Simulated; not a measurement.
An input (plane waves, PAW) for CdI2-type BaF2 that has something wrong with it:

```yaml
crystal:
  lattice:
    - [4.203487538805, 0.0, 0.0]
    - [-2.101743769402, 3.640326993096, 0.0]
    - [0.0, 0.0, 5.4535822274]
  atoms:
    - { symbol: Ba, position: [0.0, 0.0, 0.0] }
    - { symbol: F, position: [0.3333333333333, 0.6666666666667, 0.1799007586] }
    - { symbol: F, position: [0.6666666666667, 0.3333333333333, 0.8200992414] }
basis:
  ecutwfc: 420
  ecutrho_ratio: 4
kpoints:
  mp_grid: { grid: [10, 10, 6] }
hamiltonian:
  xc: pbe
scf:
  occupations: { method: gaussian, width: 0.05 }
  max_iter: 60
output:
  forces: true
  stress: true
magnetization:
  spin_polarized: "yes please"
```

Launched as:
```sh
dft run input.yaml --threads 2 --pin off --max-ram 2662MiB --backend cpu --events-out ev --progress --plain --runs-dir out
```

What is wrong with it?

A value of the wrong type. Against the sound input: magnetization.spin_polarized: "yes please" (the cap on iterations is only a precaution).

What the program printed:

```
Error: YAML parse error: error: line 24 column 19: invalid boolean (strict mode expects true/false)
  --> <input>:24:19
   |
```

The input was refused before any iteration. Run time: 0.02 s on 2 threads of AMD EPYC 9R45 96-Core Processor (Zen 5), on a shared host, peak memory 0.03 GiB. The run before the change (PBE, 420 eV, 10×10×6 mesh) gave:

```tsv
run	P (GPa)	gap on the mesh (eV)	cell moment (μB)	largest force component (eV/Å)
sound	0.0	5.77	–	0.003
```

This is a trial structure; measured cells of the compound in the Crystallography Open Database are in space group Fm-3m.

Of that run: Kohn–Sham gaps of semilocal functionals lie under measured ones, often by a third or more.
